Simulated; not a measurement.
input.yaml

```yaml
crystal:
  lattice:
    - [4.1195682924, 0.0, 0.0]
    - [-2.0597841462, 3.5676507938, 0.0]
    - [0.0, 0.0, 2.4749086687]
  atoms:
    - { symbol: Cu, position: [0.0, 0.0, 0.0] }
    - { symbol: Cu, position: [0.3333333333, 0.6666666667, 0.5] }
    - { symbol: Cu, position: [0.6666666667, 0.3333333333, 0.5] }
hamiltonian:
  xc: rpbe
  pseudopotentials:
    kind: paw
    paw:
      Cu: "pseudopotentials/Cu.paw"
basis:
  ecutwfc: 420
  fft_grid_basis: typed
kpoints:
  mp_grid: { grid: [10, 10, 14], shift: [0, 0, 0] }
magnetization:
  spin_polarized: false
scf:
  occupations: { method: fermi_dirac, width: 0.1 }
  lower_state_search: "off"
output:
  stress: true
```

Terminal output

```
Engine: dft, aarch64-unknown-linux-gnu
Pseudopotentials: kind: paw
Pseudopotential: Cu, paw, valence charge 19, recommended cutoff 420 eV (normal) 
Functional definition: RPBE
  parameter kappa = 0.804
  parameter beta = 0.06672455060314922
  exchange = rpbe_x(kappa = kappa, mu = beta*pi^2/3)
  correlation = pbe_c(beta = beta)
Crystal: 3 atoms, lattice volume = 36.374 Å³
Basis set: ecut = 420 eV, 693 PW (Γ)
Bands: 33, of which v1, the nominal top of the filled ones, is band 29 counted from 1 (28 counted from 0)
Symmetry: 24 space group operations
Space group: P6/mmm (ITA 191), of the structure as read, at distance tolerance 3.3e-5 Å
k-points: 112 of 1400
Non-local potential: Cu, projectors of the file, l = 0: 3, l = 1: 2, l = 2: 3, l = 3: 1
PAW form: soft (Blöchl's): semilocal exchange-correlation on the pseudo side does not see the compensation charge
PAW frozen core: Cu, regenerated for the run's functional, and the local potential with it (the file was generated under x = pbe(κ = 0.804, μ = 0.2195149727645171), c = pbe(β = 0.06672455060314922))
PAW one-centre angular grid: Cu, 590 points (default); XC on 64 Gauss nodes
Initial density: superposition of atomic densities (neutral atoms: chi_scale 0, normalization atom), corrected by the library's trained network
Initial wavefunctions: pseudopotential atomic-orbital guess
Functional: x = rpbe, c = pbe(β = 0.06672455060314922)
SCF iter   1: F=—  HF=-19890.873193 eV  |F-HF|=—  |Δ(HF+E_count)|=         —  Δρ=9.97e-3  dr2=1.88e-2  ethr=1.77e-3  ⟨swp⟩=5.0  Hψ=11933  notcnv=0
SCF iter   2: F=—  HF=-19890.869939 eV  |F-HF|=—  |Δ(HF+E_count)|=   3.25e-3  Δρ=2.61e-3  dr2=1.53e-3  ethr=3.29e-5  ⟨swp⟩=2.5  Hψ=6528  notcnv=0
SCF iter   3: F=—  HF=-19890.869799 eV  |F-HF|=—  |Δ(HF+E_count)|=   1.40e-4  Δρ=7.58e-4  dr2=1.14e-4  ethr=2.68e-6  ⟨swp⟩=1.1  Hψ=3694  notcnv=0
SCF iter   4: F=—  HF=-19890.869798 eV  |F-HF|=—  |Δ(HF+E_count)|=   1.43e-6  Δρ=7.40e-5  dr2=8.25e-7  ethr=2.00e-7  ⟨swp⟩=2.4  Hψ=5336  notcnv=0
SCF iter   5: F=—  HF=-19890.869793 eV  |F-HF|=—  |Δ(HF+E_count)|=   4.96e-6  Δρ=4.16e-5  dr2=2.65e-7  ethr=1.45e-9  ⟨swp⟩=2.1  Hψ=6857  notcnv=0
SCF iter   6: F=-19890.869793 eV  HF=-19890.869793 eV  |F-HF|=1.16e-8  |Δ(HF+E_count)|=   1.36e-7  Δρ=7.98e-6  dr2=1.28e-8  ethr=1.75e-10  ⟨swp⟩=4.4  Hψ=13993  notcnv=0
SCF 1 converged in 6 iterations: F = -19890.869793 eV  dr2 = 1.28e-8
SCF converged after 6 iterations
Free energy (F): -19890.869793 eV
Harris-Foulkes:  -19890.869793 eV  (|F-HF|=1.16e-8)
Internal energy: -19890.837453 eV  (E = F + TS)
E sigma→0 (E₀):  -19890.853623 eV
Entropy (-TS):   -0.032340 eV (-10.780 meV/atom)
Fermi energy:    16.377685 eV
--- Per-component energies (eV) ---
  E_band       = -1099.580076
  E_kinetic    = 898.755936
  E_local      = -12328.707492  (includes V_loc(G=0)·N_el)
  E_nonlocal   = 1170.257478
  E_hartree    = 5431.477535
  E_xc         = -268.248457
  E_vxc        = -345.626742  (∫ρ·V_xc dr)
  E_paw        = -5006.280832  (= ΣΔE_a)
  E_vpaw       = -1357.221557  (= ΣTr[D̂ρ^β])
  E_aug_tail   = 0.000956  (compensation charges beyond the density's cutoff)
  E_ewald      = -9787.965794
  E_core_change = -0.126783  (= ΣΔE_core)
  E_smearing   = -0.032340  (= −TS)
  E_closure    = -0.000000  (closes the sum)
  Σ components = -19890.869793   (vs F -19890.869793, Δ=0.00e0)
--- Stress (GPa, compression-positive) ---
        5.506941       0.000000       0.000000
        0.000000       5.506941       0.000000
        0.000000       0.000000       5.006927
  P = ⅓ Tr σ = 5.3403 GPa (53.403 kbar)
```

Time and hardware: the RPBE equation of state behind this (3 atoms in its input) needed 3.7 s of wall time on 2 threads of Arm Neoverse V2. The host was shared, so the time is rough. The program was a development build.
